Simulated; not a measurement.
Trial structure of Si5W, not yet relaxed:

```cif
data_structure
_symmetry_space_group_name_H-M 'I4/mmm'
_symmetry_Int_Tables_number 139
_cell_length_a 6.2980
_cell_length_b 6.2980
_cell_length_c 4.8675
_cell_angle_alpha 90.000
_cell_angle_beta 90.000
_cell_angle_gamma 90.000
_cell_volume 193.07
loop_
_atom_site_label
_atom_site_type_symbol
_atom_site_symmetry_multiplicity
_atom_site_Wyckoff_symbol
_atom_site_fract_x
_atom_site_fract_y
_atom_site_fract_z
_atom_site_occupancy
Si1 Si 8 j 0.16881 0.50000 0.00000 1
Si2 Si 2 a 0.00000 0.00000 0.00000 1
W1 W 2 b 0.00000 0.00000 0.50000 1
```

These are results of DFT PBE, scalar-relativistic, plane waves, PAW, not measurements. Cutoff 420 eV; k points 4×4×4 on the computed 6-atom cell (Γ-centred); Gaussian smearing, width 0.10 eV; no spin polarisation.

The zero of energy is the elements' standard structures at the same level; no fitted shifts are applied.

Q: How far from equilibrium is it?

A: The pressure is 35.8 GPa (the mean over three directions, positive in compression), the largest force is 4.59 eV/Å, and the energy is +1.35 eV/atom against the elements. The shortest distance is 2.09 Å.

Q: Is it a good guess?

A: A rough one: relaxing gains about 0.66 eV/atom (the start's value is from the coarse mesh, so the gain is rough) in 10 ionic steps and ends at +0.69 eV/atom on the finer mesh. The symmetry stays I4/mmm (No. 139). The volume per atom grows by 23.2 %, from 16.1 to 19.8 Å³. The shortest distance goes from 2.09 Å (Si–W) to 2.26 Å (Si–Si). The ratio c/a of the conventional cell changes by a factor of 0.86. Conventional cell: a = 7.098 Å, c = 4.723 Å. Si on a site of symmetry m2m has 1 Si at 2.26 Å, 1 W at 2.42 Å and 4 Si at 2.85 Å; Si on a site of symmetry 4/mmm has 2 W at 2.36 Å; W is surrounded by 6 Si at 2.36–2.42 Å.

The last run used a 10×10×10 mesh for its 6-atom cell and Gaussian smearing of 0.10 eV. Spin–orbit coupling, which can matter for W, is left out. The relaxation can't lower the symmetry of the start, and the grade says only how near the guess is to its own end. A structure relaxed within its symmetry needn't be a true minimum. Another cell of Si5W relaxed alike, in P-62m, lies 0.45 eV/atom lower, so this cell isn't the stable form at this level.

Wall time of the runs with 6 atoms in the input, where recorded: PBE single point, 3.7 s; PBE cell relaxation (3 runs), 25 s to 3 min each. They ran on one thread of Intel Xeon at 2.5 GHz (Skylake/Cascade Lake). Launch command: `dft run input.yaml --threads 1 --pin off --max-ram 2560MiB --backend cpu --events-out ev --progress --plain --runs-dir out`. The times give a sense of scale, and aren't a controlled comparison. The hosts were shared, so the times are rough. The program was a development build.
